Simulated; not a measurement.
An input:

```yaml
crystal:
  lattice:
    - [0.0, 2.367898041, 2.367898041]
    - [2.367898041, 0.0, 2.367898041]
    - [2.367898041, 2.367898041, 0.0]
  atoms:
    - { symbol: Sc, position: [0.0, 0.0, 0.0], spin: 0.633 }
hamiltonian:
  xc: r2scan
  pseudopotentials:
    kind: paw
    paw:
      Sc: "pseudopotentials/Sc.paw"
basis:
  ecutwfc: 500
  fft_grid_basis: typed
kpoints:
  mp_grid: { grid: [19, 19, 19], shift: [0, 0, 0] }
magnetization:
  spin_polarized: true
scf:
  occupations: { method: fermi_dirac, width: 0.05 }
output:
  stress: true
```

Output

```
Engine: dft, aarch64-unknown-linux-gnu
Pseudopotentials: kind: paw
Pseudopotential: Sc, paw, valence charge 11, recommended cutoff 500 eV (meta_gga) 
Functional definition: r2SCAN
  parameter k0 = 0.174
  parameter k1 = 0.065
  parameter a1 = 4.9479
  exchange = r2scan_x(k0 = k0, k1 = k1, a1 = a1)
  correlation = r2scan_c
Crystal: 1 atoms, lattice volume = 26.553 Å³
Basis set: ecut = 500 eV, 645 PW (Γ), exchange–correlation on 100×100×100 points (64 copies of the dense FFT grid, shifted against one another)
Bands: 10, of which v1, the nominal top of the filled ones, is band 6 counted from 1 (5 counted from 0)
Symmetry: 48 space group operations
Space group: Fm-3m (ITA 225), of the structure as read, at distance tolerance 3.0e-5 Å
Magnetic group: BNS 225.116 (UNI 1618), of the structure as read, at distance tolerance 3.0e-5 Å
k-points: 220 of 6859
Non-local potential: Sc, projectors of the file, l = 0: 3, l = 1: 2, l = 2: 3, l = 3: 1
PAW form: soft (Blöchl's): semilocal exchange-correlation on the pseudo side does not see the compensation charge
PAW frozen core: Sc, regenerated for the run's functional (the file was generated under x = pbe(κ = 0.804, μ = 0.2195149727645171), c = pbe(β = 0.06672455060314922))
PAW one-centre angular grid: Sc, 590 points (default); XC on 160 Gauss nodes
Initial density: superposition of atomic densities (chi_scale 0.1, normalization cell)
Starting moments: Σ|m| = 0.633 μB on 1 of 1 site
Initial wavefunctions: pseudopotential atomic-orbital guess
Functional: x = r2scan, c = r2scan; τ floored in thin density (d = 2e-4 eV/Å³)
iter 1 solved again at ethr=2.78e-3 eV; its pass at ethr=3.10e-3 eV (dr2=3.06e-1 eV) is discarded
SCF iter   1: F=—  HF=-2140.526971 eV  |F-HF|=—  |Δ(HF+E_count)|=         —  Δρ=2.62e-2 (↑2.62e-2 ↓6.78e-3)  dr2=3.23e-1  dr2_τ=2.15e-3  dr2_m=3.57e-2  M=0.506 μB ∫|m|=0.506 μB  β_m=1.00  ethr=2.78e-3  ⟨swp⟩=1.8  Hψ=31619  notcnv=0
Mixer restart at iter 1: flushing history
SCF iter   2: F=—  HF=-2140.542918 eV  |F-HF|=—  |Δ(HF+E_count)|=   1.59e-2  Δρ=1.09e-2 (↑1.06e-2 ↓1.09e-2)  dr2=1.70e-1  dr2_τ=2.46e-4  dr2_m=2.03e-3  M=0.593 μB ∫|m|=0.593 μB  β_m=0.44  ethr=2.78e-3  ⟨swp⟩=2.1  Hψ=6975  notcnv=0  κ⁻¹=1.0e0(r=1)
SCF iter   3: F=—  HF=-2140.490213 eV  |F-HF|=—  |Δ(HF+E_count)|=         —  Δρ=9.21e-3 (↑6.63e-3 ↓9.21e-3)  dr2=2.31e-2  dr2_τ=2.95e-4  dr2_m=1.17e-2  M=0.664 μB ∫|m|=0.674 μB  β_m=1.00  ethr=1.55e-3  ⟨swp⟩=2.9  Hψ=8429  notcnv=0
Mixer restart at iter 3: flushing history
SCF iter   4: F=—  HF=-2140.507912 eV  |F-HF|=—  |Δ(HF+E_count)|=   1.77e-2  Δρ=3.76e-3 (↑3.63e-3 ↓3.76e-3)  dr2=6.93e-3  dr2_τ=1.94e-4  dr2_m=1.67e-3  M=0.752 μB ∫|m|=0.765 μB  β_m=1.00  ethr=2.10e-4  ⟨swp⟩=2.1  Hψ=7390  notcnv=0  κ⁻¹=1.0e0(r=1)
SCF iter   5: F=—  HF=-2140.520893 eV  |F-HF|=—  |Δ(HF+E_count)|=   1.30e-2  Δρ=1.80e-3 (↑1.80e-3 ↓1.39e-3)  dr2=1.10e-3  dr2_τ=4.93e-5  dr2_m=1.43e-4  M=0.847 μB ∫|m|=0.862 μB  β_m=1.00  ethr=6.30e-5  ⟨swp⟩=2.6  Hψ=8077  notcnv=0  κ⁻¹=4.9e-2(r=2)
SCF iter   6: F=—  HF=-2140.529255 eV  |F-HF|=—  |Δ(HF+E_count)|=   8.36e-3  Δρ=9.70e-4 (↑9.70e-4 ↓6.61e-4)  dr2=3.75e-4  dr2_τ=1.34e-5  dr2_m=2.82e-5  M=0.882 μB ∫|m|=0.896 μB  β_m=1.00  ethr=1.00e-5  ⟨swp⟩=3.0  Hψ=8921  notcnv=0  κ⁻¹=8.2e-3(r=3)
SCF iter   7: F=—  HF=-2140.535525 eV  |F-HF|=—  |Δ(HF+E_count)|=   6.27e-3  Δρ=2.54e-4 (↑2.54e-4 ↓2.12e-4)  dr2=3.35e-5  dr2_τ=9.12e-7  dr2_m=1.85e-6  M=0.903 μB ∫|m|=0.916 μB  β_m=1.00  ethr=3.41e-6  ⟨swp⟩=2.0  Hψ=8807  notcnv=0  κ⁻¹=2.9e-4(r=4)
SCF iter   8: F=—  HF=-2140.536726 eV  |F-HF|=—  |Δ(HF+E_count)|=   1.20e-3  Δρ=1.67e-4 (↑1.67e-4 ↓1.46e-4)  dr2=1.11e-5  dr2_τ=3.22e-7  dr2_m=2.26e-6  M=0.906 μB ∫|m|=0.918 μB  β_m=1.00  ethr=3.05e-7  ⟨swp⟩=2.0  Hψ=6804  notcnv=0  κ⁻¹=8.6e-5(r=5)
SCF iter   9: F=—  HF=-2140.537363 eV  |F-HF|=—  |Δ(HF+E_count)|=   6.36e-4  Δρ=9.02e-5 (↑7.19e-5 ↓9.02e-5)  dr2=2.64e-6  dr2_τ=5.44e-8  dr2_m=9.47e-7  M=0.911 μB ∫|m|=0.923 μB  β_m=1.00  ethr=1.01e-7  ⟨swp⟩=2.0  Hψ=6961  notcnv=0  κ⁻¹=2.1e-5(r=6)
SCF iter  10: F=—  HF=-2140.537441 eV  |F-HF|=—  |Δ(HF+E_count)|=   7.83e-5  Δρ=3.37e-5 (↑2.69e-5 ↓3.37e-5)  dr2=2.92e-7  dr2_τ=7.86e-9  dr2_m=1.50e-7  M=0.915 μB ∫|m|=0.926 μB  β_m=1.00  ethr=2.40e-8  ⟨swp⟩=2.0  Hψ=6949  notcnv=0  κ⁻¹=1.6e-6(r=7)
SCF iter  11: F=—  HF=-2140.537451 eV  |F-HF|=—  |Δ(HF+E_count)|=   9.52e-6  Δρ=1.01e-5 (↑9.51e-6 ↓1.01e-5)  dr2=2.35e-9  dr2_τ=1.17e-9  dr2_m=2.26e-8  M=0.917 μB ∫|m|=0.929 μB  β_m=1.00  ethr=2.66e-9  ⟨swp⟩=2.6  Hψ=7220  notcnv=0  κ⁻¹=4.4e-7(r=8)
SCF iter  12: F=—  HF=-2140.537451 eV  |F-HF|=—  |Δ(HF+E_count)|=   3.32e-8  Δρ=4.65e-6 (↑4.65e-6 ↓3.93e-6)  dr2=2.16e-9  dr2_τ=2.24e-10  dr2_m=3.94e-9  M=0.917 μB ∫|m|=0.928 μB  β_m=1.00  ethr=2.13e-11  ⟨swp⟩=2.7  Hψ=7408  notcnv=0  κ⁻¹=4.0e-7(r=8)
SCF iter  13: F=—  HF=-2140.537451 eV  |F-HF|=—  |Δ(HF+E_count)|=   1.89e-7  Δρ=1.35e-6 (↑1.35e-6 ↓9.28e-7)  dr2=6.58e-10  dr2_τ=1.48e-11  dr2_m=1.57e-10  M=0.917 μB ∫|m|=0.929 μB  β_m=1.00  ethr=1.97e-11  ⟨swp⟩=2.4  Hψ=7132  notcnv=0  κ⁻¹=1.3e-7(r=8)
SCF iter  14: F=-2140.537451 eV  HF=-2140.537451 eV  |F-HF|=5.77e-9  |Δ(HF+E_count)|=   3.23e-8  Δρ=8.23e-7 (↑8.23e-7 ↓7.88e-7)  dr2=8.76e-10  dr2_τ=4.77e-12  dr2_m=1.19e-11  M=0.917 μB ∫|m|=0.929 μB  ethr=5.98e-12  ⟨swp⟩=1.0  Hψ=13293  notcnv=0
SCF 1 converged in 14 iterations: F = -2140.537451 eV  dr2 = 8.76e-10
this state was not tested for a lower state beside it, because the mixer in use, unlike msr1, does not test its closes by its own steps (another_mixer; see scf.mixing.algorithm and scf.lower_state_search)
SCF converged after 14 iterations
Magnetization: 0.9168 μB (5.9584 up, 5.0416 down)
Absolute magnetization: 0.9280 μB (∫|ρ↑−ρ↓|, with the PAW one-centre terms)
Spin contamination: 0.0338 ħ² per cell (⟨S²⟩ above its minimum at these occupations)
Per-site moments (μB) at R_I (Å): [(0.6369446479792634, 1.3813443286082892)]
Free energy (F): -2140.537451 eV
Harris-Foulkes:  -2140.537451 eV  (|F-HF|=5.77e-9)
Internal energy: -2140.529343 eV  (E = F + TS)
E sigma→0 (E₀):  -2140.533397 eV
Entropy (-TS):   -0.008108 eV (-8.108 meV/atom)
Fermi energy:    8.592657 eV
--- Per-component energies (eV) ---
  E_band       = -190.218771
  E_kinetic    = 259.261703
  E_local      = -870.162309  (includes V_loc(G=0)·N_el)
  E_nonlocal   = 81.695271
  E_hartree    = 295.887660
  E_xc         = -99.696710
  E_vxc        = -140.905363  (∫ρ·V_xc dr)
  E_paw        = -963.863150  (= ΣΔE_a)
  E_vpaw       = -121.220176  (= ΣTr[D̂ρ^β])
  E_aug_tail   = 0.000005  (compensation charges beyond the density's cutoff)
  E_vtau       = 9.337758  (kinetic-family band-sum trace: ∫τ·v_τ [+ j·A + Jᵃ·Aᵃ] dr)
  E_ewald      = -843.413321
  E_core_change = -0.238492  (= ΣΔE_core)
  E_smearing   = -0.008108  (= −TS)
  E_closure    = 0.000000  (closes the sum)
  Σ components = -2140.537451   (vs F -2140.537451, Δ=0.00e0)
--- Stress (GPa, compression-positive) ---
       -2.046302       0.000000      -0.000000
       -0.000000      -2.046302      -0.000000
       -0.000000       0.000000      -2.046302
  P = ⅓ Tr σ = -2.0463 GPa (-20.463 kbar)
```

A run of the r2SCAN equation of state behind this took 9.8 s (wall time) on 2 threads of Arm Neoverse V1, with a peak memory of 0.37 GiB. Launch command: `dft run input.yaml --threads 2 --pin off --max-ram 6144MiB --backend cpu --events-out ev --progress --plain --runs-dir out`. The host was shared, and the program was a development build.
